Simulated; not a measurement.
## BaO (rocksalt): gap against strain (uniaxial along z, other directions held)

BaO in the rocksalt structure, relaxed with r2SCAN, then strained (uniaxial along z, other directions held; changes of length per length, axes as in the cell below) with the atoms relaxed again within the symmetry that is left. The symmetry is Fm-3m (No. 225, cubic); a = 5.544 Å in the conventional setting, 21.30 Å³ an atom. Ba has 6 O at 2.77 Å; O has 6 Ba at 2.77 Å. (Simulation; spin polarisation is off.)

```xyz
2
Lattice="0.0000 2.7719 2.7719 2.7719 0.0000 2.7719 2.7719 2.7719 0.0000" Properties=species:S:1:pos:R:3 pbc="T T T"
Ba    0.0000    0.0000    0.0000
O     2.7719    2.7719    2.7719
```

Gaps are the least over each mesh (PBE 8×8×8, r2SCAN 8×8×8, HSE06 6×6×6 when unstrained) and the special points, which keep their unstrained names; stress is the change from the unstrained cell, compression positive.

| strain (%) | gap, PBE (eV) | gap, r2SCAN (eV) | gap, HSE06 (eV) | edges, HSE06 | stress along the strain, r2SCAN (GPa) | energy rise, r2SCAN (meV/atom) |
| --- | --- | --- | --- | --- | --- | --- |
| -0.5 | 2.003 | 2.328 | 3.275 | X | +0.68 | 0.2 |
| 0.0 | 2.050 | 2.376 | 3.322 | X | 0.00 | 0.0 |
| +0.37 | 2.051 | 2.377 | 3.323 | X | -0.48 | 0.1 |
| +5.38 | 2.073 | 2.395 | 3.350 | X | -5.07 | 20.3 |

Between zero and the nearest strains the slope of the HSE06 gap against strain is +0.093 eV per percent for negative and +0.004 for positive strain.

Spin-orbit coupling is left out.

The meshes of the hybrids are coarse, so their gaps aren't converged to the digits shown.

Wall-clock times with 2 atoms in the input: PBE single point (4 runs), 0.7 to 2.4 s each; r2SCAN single point (4 runs), 1.5 to 4.7 s each; HSE06 single point (4 runs), 25 s to 2 min each. They ran on 2 to 4 threads (processor not recorded). Launch command of the longest: `dft run input.yaml --threads 4 --pin off --max-ram 3686MiB --backend cpu --events-out ev --progress --plain --runs-dir out`. The times give a sense of scale, and aren't a controlled comparison. The program was a development build.
